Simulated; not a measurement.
A relaxed cell of KSi2 is given with its symmetry left out. The cell was found from a structure generator's guess, not taken from experiment.

Level of theory: DFT PBE, scalar-relativistic, plane waves, PAW. Cutoff 420 eV, Γ-centred mesh, Gaussian smearing, no spin polarisation.

```yaml
crystal:
  lattice:
    - [3.53763, 0.00000, 0.00000]
    - [0.00000, 3.53763, 0.00000]
    - [0.00000, 0.00000, 5.94968]
  atoms:
    - { symbol: K, position: [0.50000, 0.50000, 0.50000] }
    - { symbol: Si, position: [0.00000, 0.50000, 0.00000] }
    - { symbol: Si, position: [0.50000, 0.00000, 0.00000] }
```

Formation energies are uncorrected and refer to the elements' standard structures at the same level.

Task: Find its symmetry and describe it.

Result: P4/mmm (No. 123). Conventional cell: a = 3.538 Å, c = 5.950 Å. Around K lie 8 Si at 3.46 Å and 4 K at 3.54 Å; around Si lie 4 Si at 2.50 Å and 4 K at 3.46 Å.

Task: How far does it lie from the elements in energy?

Result: +0.28 eV/atom. A positive value: parting into the elements would lower its energy.

Task: Is it a metal?

Result: Yes, bands cross the Fermi level on the 14×14×8 mesh.

The last run used a 14×14×8 mesh (in the run's order of axes) for its 3-atom cell and Gaussian smearing of 0.10 eV. The cell is a metal run without spin; a magnetic state may lie lower. Symmetry constrained the relaxation, so the result can be a saddle point.

Wall time of the runs with 3 atoms in the input, where recorded: PBE single point, 1.8 s; PBE cell relaxation (2 runs), 18 to 40 s each. They ran on one thread of Intel Xeon Platinum 8488C (Sapphire Rapids). Launch command: `dft run input.yaml --threads 1 --pin off --max-ram 2048MiB --backend cpu --events-out ev --progress --plain --runs-dir out`. This isn't a like-for-like benchmark. The hosts were shared, so the times are rough. The program was a development build.
